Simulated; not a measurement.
14N nuclear quadrupole resonance in NbN

Cell: an entry of the Crystallography Open Database (COD) whose atoms were relaxed with PBE, the cell held.

```
Nb N
1.0
     2.96700    0.00000    0.00000
    -1.48350    2.56950    0.00000
     0.00000    0.00000    5.53800
Nb N
2 2
Cartesian
  0.0000 1.7130 1.3845
  1.4835 0.8565 4.1535
  0.0000 0.0000 0.0000
  0.0000 0.0000 2.7690
```

Atoms are numbered from 1 in the order listed; like atoms form one site, named after its first atom.

Level of theory: DFT, PBEsol, plane waves and PAW, scalar-relativistic, collinear spin, 420 eV cutoff, Γ-centred 18×18×9 k-points, Fermi–Dirac smearing 0.05 eV. Start moments as typed (μB): 2 on each Nb, none on the rest.

14N: I = 1, Q = 20.44 mb (year-2017 value). Static lattice, zero field.

Task: The simulated lines lie at 0.299 MHz. What are |C_Q|, η and |V_zz| at N?

Result: For I = 1 the lines are ν± = (3/4)|C_Q|(1 ± η/3) and ν₀ = |C_Q|η/2. Here |C_Q| = 0.399 MHz, η = 0.00 and |V_zz| = 0.81 × 10²¹ V/m². The calculation gives V_zz negative; the lines don't show the sign. The site has 6 Nb at 2.20 Å.

An axis of threefold or higher order runs through N, so V_zz lies along it and η is zero.

At this cell the principal stresses reach 5 GPa in size with PBEsol, which can matter for small gradients. The run finds no gap above 0.1 eV (a metal, or nearly one), so the gradients can move by 10 % or more with the k-mesh. Without spin–orbit coupling (the program notes it for Nb) the gradients can shift by some per cent, and by up to a factor of two, as the program warns. The start moments die out, and the run ends without spin.

Timing: the run behind this (4 atoms in its input) needed 15 s on one thread of AMD EPYC 9R14 (Zen 4), with a peak memory of 0.63 GiB. Launch command: `dft run input.yaml --threads 1 --pin off --max-ram 3072MiB --backend cpu --events-out ev --progress --plain --runs-dir out`. The host was shared, so the time is rough. The program was a development build.
